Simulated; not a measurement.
# What DFT gives for SrGaBH

```
CELL_PARAMETERS angstrom
1.97822 3.42638 0.00000
-1.97822 3.42638 0.00000
0.00000 0.00000 4.72579
ATOMIC_POSITIONS crystal
Sr 0.00000 0.00000 0.00000
Ga 0.66670 0.66660 0.54940
H 0.66670 0.66660 0.90310
B 0.33330 0.33340 0.44440
```

The numbers come from plane-wave PAW DFT: LDA, spin-orbit coupling, 420 eV, 7×7×5 Γ-centred k points, gaussian occupations (width 0.2957 eV). Nothing was relaxed.

The state carries no moments; the state need not be the lowest.

Problem. Is the cell too large or too small?

Solution. The pressure is -6.5 GPa (compression positive), so with the atoms held at these fractions the cell would first shrink; the forces are large, so a full relaxation may end otherwise. The principal stresses -7.2, -7.2, -5.1 GPa differ, so its shape would change too.

Problem. Is it stable against the elements?

Solution. 0.01 eV an atom against the elements' usual phases (free molecules for gases, crystals otherwise, with no correction for O₂ or N₂), too near zero to call. Relaxing would lower it.

Problem. Is there a gap?

Solution. It is a metal, with about 2.5 states/eV a cell as the mean within 0.25 eV of the Fermi level, mostly B p (65 %).

Problem. How is the charge shared?

Solution. Bader charges in e: Sr +1.27, Ga +0.20, B -0.96, H -0.52. In the mean Sr gives up most and B takes most.

Problem. Which atom feels the largest force, and which way?

Solution. The largest is on Ga2: 1.76 eV/Å, components (0.00, 0.00, -1.76). It makes 180° with the line to a nearest neighbour, H3 at 1.67 Å, pointing away from it.

Origin: a known structure type with other elements, at an estimated volume, so it need not be a known compound. Caveats: started without moments under time reversal, so no moment could form; atoms or cell far from equilibrium; wide smearing.

Run time: the run behind this (4 atoms in its input) took 55 s of wall time on 2 threads (processor not recorded). The program was a development build.
